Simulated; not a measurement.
input.yaml

```yaml
crystal:
  lattice:
    - [2.9491480542, 0.0, 0.0]
    - [0.0, 2.9491480542, 0.0]
    - [0.0, 0.0, 2.9491480542]
  atoms:
    - { symbol: Hf, position: [0.0, 0.0, 0.0] }
hamiltonian:
  xc: rpbe
  pseudopotentials:
    kind: paw
    paw:
      Hf: "pseudopotentials/Hf.paw"
basis:
  ecutwfc: 420
  fft_grid_basis: typed
kpoints:
  mp_grid: { grid: [12, 12, 12], shift: [0, 0, 0] }
magnetization:
  spin_polarized: false
scf:
  occupations: { method: fermi_dirac, width: 0.1 }
  lower_state_search: "off"
output:
  stress: true
```

Output

```
Engine: dft, x86_64-unknown-linux-gnu
Pseudopotentials: kind: paw
Pseudopotential: Hf, paw, valence charge 26, recommended cutoff 420 eV (normal) 
Functional definition: RPBE
  parameter kappa = 0.804
  parameter beta = 0.06672455060314922
  exchange = rpbe_x(kappa = kappa, mu = beta*pi^2/3)
  correlation = pbe_c(beta = beta)
Crystal: 1 atoms, lattice volume = 25.650 Å³
Basis set: ecut = 420 eV, 485 PW (Γ)
Bands: 17, of which v1, the nominal top of the filled ones, is band 13 counted from 1 (12 counted from 0)
Symmetry: 48 space group operations
Space group: Pm-3m (ITA 221), of the structure as read, at distance tolerance 2.9e-5 Å
k-points: 84 of 1728
Non-local potential: Hf, projectors of the file, l = 0: 3, l = 1: 2, l = 2: 2, l = 3: 3
PAW form: soft (Blöchl's): semilocal exchange-correlation on the pseudo side does not see the compensation charge
PAW frozen core: Hf, regenerated for the run's functional, and the local potential with it (the file was generated under x = pbe(κ = 0.804, μ = 0.2195149727645171), c = pbe(β = 0.06672455060314922))
PAW one-centre angular grid: Hf, 590 points (default); XC on 64 Gauss nodes
Initial density: superposition of atomic densities (neutral atoms: chi_scale 0, normalization atom), corrected by the library's trained network
Initial wavefunctions: pseudopotential atomic-orbital guess
Functional: x = rpbe, c = pbe(β = 0.06672455060314922)
SCF iter   1: F=—  HF=-15732.725509 eV  |F-HF|=—  |Δ(HF+E_count)|=         —  Δρ=3.27e-3  dr2=2.17e-3  ethr=1.77e-3  ⟨swp⟩=5.0  Hψ=6191  notcnv=0
SCF iter   2: F=—  HF=-15732.725553 eV  |F-HF|=—  |Δ(HF+E_count)|=   4.47e-5  Δρ=1.82e-3  dr2=7.01e-4  ethr=8.35e-6  ⟨swp⟩=2.3  Hψ=2906  notcnv=0
SCF iter   3: F=—  HF=-15732.725635 eV  |F-HF|=—  |Δ(HF+E_count)|=   8.20e-5  Δρ=5.28e-4  dr2=3.94e-5  ethr=2.69e-6  ⟨swp⟩=2.0  Hψ=2213  notcnv=0
SCF iter   4: F=—  HF=-15732.725538 eV  |F-HF|=—  |Δ(HF+E_count)|=   9.75e-5  Δρ=1.51e-4  dr2=3.41e-6  ethr=1.51e-7  ⟨swp⟩=2.4  Hψ=2716  notcnv=0
SCF iter   5: F=—  HF=-15732.725544 eV  |F-HF|=—  |Δ(HF+E_count)|=   6.70e-6  Δρ=4.75e-5  dr2=3.91e-7  ethr=1.31e-8  ⟨swp⟩=2.0  Hψ=2542  notcnv=0
SCF iter   6: F=-15732.725544 eV  HF=-15732.725544 eV  |F-HF|=4.57e-9  |Δ(HF+E_count)|=   4.18e-8  Δρ=1.13e-5  dr2=2.37e-8  ethr=3.85e-10  ⟨swp⟩=4.9  Hψ=5654  notcnv=0
SCF 1 converged in 6 iterations: F = -15732.725544 eV  dr2 = 2.37e-8
SCF converged after 6 iterations
Free energy (F): -15732.725544 eV
Harris-Foulkes:  -15732.725544 eV  (|F-HF|=4.57e-9)
Internal energy: -15732.669352 eV  (E = F + TS)
E sigma→0 (E₀):  -15732.697448 eV
Entropy (-TS):   -0.056192 eV (-56.192 meV/atom)
Fermi energy:    16.762472 eV
--- Per-component energies (eV) ---
  E_band       = -41.432175
  E_kinetic    = 425.036515
  E_local      = -5600.252144  (includes V_loc(G=0)·N_el)
  E_nonlocal   = -1245.982769
  E_hartree    = 2611.372686
  E_xc         = -300.183677
  E_vxc        = -265.543204  (∫ρ·V_xc dr)
  E_paw        = -6939.984653  (= ΣΔE_a)
  E_vpaw       = 1422.578725  (= ΣTr[D̂ρ^β])
  E_aug_tail   = -0.000001  (compensation charges beyond the density's cutoff)
  E_ewald      = -4682.489332
  E_core_change = -0.185977  (= ΣΔE_core)
  E_smearing   = -0.056192  (= −TS)
  E_closure    = 0.000000  (closes the sum)
  Σ components = -15732.725544   (vs F -15732.725544, Δ=0.00e0)
--- Stress (GPa, compression-positive) ---
        0.065152       0.000000       0.000000
        0.000000       0.065152       0.000000
        0.000000       0.000000       0.065152
  P = ⅓ Tr σ = 0.0652 GPa (0.652 kbar)
```

Command:

```sh
dft run input.yaml --threads 2 --pin off --max-ram 5120MiB --backend cpu --events-out ev --progress --plain --runs-dir out
```

On 2 threads of Intel(R) Xeon(R) Platinum 8259CL CPU @ 2.50GHz (Skylake/Cascade Lake) (shared host) this took about 1.3 s of wall time and 1.9 s of CPU time.
